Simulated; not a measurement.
**Ta started on a Si site next to a Si vacancy in β-Si3N4, 41 atoms, charge −2 (first site at 0.232, 0.406, 0.417 in fractions of the cell)**

All numbers come from an electronic-structure code (PAW, plane waves, no spin–orbit coupling) at the single k point (¼, ¼, ¼) without its symmetry partners. The atoms were relaxed with PBEsol in a fixed cell; other functionals are single points on those atoms unless said otherwise. The valence top and gap of the host come from its small cell on a dense mesh, with the band extrema sought between the mesh points, lined up by the mean potential, PBEsol gap 4.19 eV, HSE06 gap 5.76 eV. The charge correction uses an assumed dielectric constant of 8.

Cell: a = 7.625 Å, b = 7.625 Å, c = 8.731 Å, α = 90.00°, β = 90.00°, γ = 120.00°.

Nearest atoms after relaxation, from the placed atom (for vacancies from the middle of the vacant sites): N at 1.80 Å, N at 1.93 Å, N at 1.94 Å, N at 1.94 Å, N at 2.93 Å, Si at 3.03 Å, Si at 3.03 Å, Si at 3.11 Å.

Chemical potentials μ are those of reference phases of the elements at zero temperature by the same functional (the usual solids, diamond for C, grey Sn, and the molecules H2, N2, O2, F2, Cl2, Br2 and S8).

```csv
functional,E(defect) − E(host) − Σ nμ + q·E_VBM (eV),monopole (eV),alignment (eV),formation energy at E_F = VBM (eV),moment (μB),"wall time, shared host"
PBEsol,12.19,1.33,-0.04,13.48,1.0,49 s on NVIDIA H100 (relaxation)
HSE06,14.17,1.33,-0.16,15.34,1.0,53 s on NVIDIA H100
```

HSE06 one-electron levels near the gap (the ten most localised at most), from the host's valence top, not corrected for the charge's images:

| level (eV) | spin | filling | atoms sharing it | element of the atom with most weight |
| --- | --- | --- | --- | --- |
| -0.10 | down | 1.00 | 6.2 | N |
| 0.05 | up | 1.00 | 4.3 | N |
| 0.15 | down | 1.00 | 5.2 | N |
| 0.42 | up | 1.00 | 4.3 | N |
| 0.50 | down | 1.00 | 4.5 | N |
| 1.87 | down | 0.00 | 2.8 | N |
| 4.87 | up | 0.00 | 3.8 | Ta |
| 4.88 | down | 0.00 | 3.8 | Ta |
| 5.12 | up | 0.00 | 4.1 | Ta |
| 5.13 | down | 0.00 | 4.1 | Ta |

PBEsol tends to spread a hole over several anions where a hybrid would trap it on one, and single points on PBEsol atoms lack that distortion.

All elements are taken at their own reference at once; growth conditions shift these energies, within the limits that competing phases set.

One k point and a cell of this size can leave errors of several tenths of an eV in such numbers.

The single unpaired spin is best read as a hole on nitrogen, not as a d electron on tantalum. The empty spin-down level at 1.87 eV is mainly N-derived, whereas the empty Ta levels between 4.87 and 5.13 eV are almost unsplit by spin, as expected for d⁰ Ta(V). Electron counting agrees: Ta(V) on a Si(IV) site supplies one electron towards the four missing at the silicon vacancy, so a total charge of −2 leaves one hole in the nitrogen dangling-bond states. The Ta 5d states lie high in the gap because strong overlap with N 2p pushes these antibonding combinations upwards.

The one short Ta–N contact, 1.80 Å against 1.93–1.94 Å for the next three, probably involves the nitrogen that lost a silicon neighbour to the vacancy and can donate more π density to tantalum. The empty N level suggests that a further electron would give a closed-shell −3 state, but one charge state alone fixes neither that acceptor transition nor the preferred charge.
